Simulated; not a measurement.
# Trial structures of NaSnBr3

NaSnBr3 was placed in 4 structures, borrowed from other compounds or built from prototypes, and relaxed with PBEsol and then r2SCAN+rVV10 in a PAW code, symmetry kept. Energies are static, from a final single point; gaps are the least over its mesh and special points. No spin polarisation and no zero-point or thermal terms; whether a cell exists isn't addressed.

```csv
start,ends in,volume (Å³/atom),"energy, r2SCAN+rVV10 (meV/atom)","gap, r2SCAN+rVV10 (eV)",shaken (PBEsol)
NaNbO3 type (No. 148),R-3,32.50,0,2.97,not tested
KZnF3 type (No. 221),Pm-3m,38.21,201,0.46,falls 140 meV
cubic perovskite,Pm-3m,38.21,201,0.46,falls 140 meV
SrTiO3 type (No. 140),I4/mcm,34.78,118,0.97,not tested
```
Energies count from the lowest cell; the last column tells what a randomly displaced small cell does when relaxed without symmetry, which tests only the distortions that fit it.

Of the symmetric cells the lowest is the one started from NaNbO3 type (No. 148), which ends in R-3 (No. 148), 118 meV an atom below the next (SrTiO3 type (No. 140)). Other structures, not tried here, could lie lower.

The start from KZnF3 type (No. 221) relaxes into the same structure as cubic perovskite. The cells shaken are PBEsol's, whose volumes can differ from those tabled by ten per cent. The falls are PBEsol's, in meV an atom on the shaken cell's own mesh; a cell that falls isn't a minimum, and its place in the table may change once it distorts.

The cells in order of energy (the first three):
- NaNbO3 type (No. 148): R-3, 32.50 Å³ an atom. Na is surrounded by 6 Br at 2.91–3.01 Å; Sn is surrounded by 6 Br at 2.87–3.11 Å; Br is surrounded by 2 Sn at 2.87–3.11 Å and 2 Na at 2.91–3.01 Å.
- SrTiO3 type (No. 140): I4/mcm, 34.78 Å³ an atom. Na has 4 Br at 3.36 Å; Sn has 6 Br at 2.84–2.93 Å; Br has 2 Sn at 2.93 Å and 2 Na at 3.36 Å; Br has 2 Sn at 2.84 Å.
- cubic perovskite: Pm-3m, 38.21 Å³ an atom. Around Na lie 12 Br at 4.07 Å; around Sn lie 6 Br at 2.88 Å; around Br lie 2 Sn at 2.88 Å and 4 Na at 4.07 Å.

The lowest symmetric cell:
```
Na Sn Br
1.0
     3.81129    2.20045    6.45803
    -3.81129    2.20045    6.45803
     0.00000   -4.40090    6.45803
Na Sn Br
2 2 6
Direct
  0.64600 0.64600 0.64600
  0.35400 0.35400 0.35400
  0.84486 0.84486 0.84486
  0.15514 0.15514 0.15514
  0.04960 0.73656 0.46758
  0.73656 0.46758 0.04960
  0.46758 0.04960 0.73656
  0.95040 0.26344 0.53242
  0.26344 0.53242 0.95040
  0.53242 0.95040 0.26344
```

No spin-orbit coupling is included; it can move band edges with weight on the heavy atoms by tenths of an eV.

Wall times: r2SCAN+rVV10 single point (4 runs, 5 to 10 atoms), 10 to 35 s each on 2 to 4 threads; PBEsol relaxation (6 runs, 5 to 20 atoms), 8.3 s to 24 min each on 2 to 4 threads, plus one NVIDIA H100 GPU for one of the runs; r2SCAN+rVV10 relaxation (4 runs, 5 to 10 atoms), 25 s to 2.2 min each on 2 to 4 threads. They ran on 2 to 4 threads of various AMD EPYC and Arm Neoverse processors, plus one NVIDIA H100 GPU for one of the runs. Launch command of the longest: `dft run input.yaml --threads 2 --pin off --max-ram 2211MiB --backend cpu --events-out ev --progress --plain --runs-dir out`. This isn't a like-for-like benchmark. The hosts were shared, and the program was a development build.
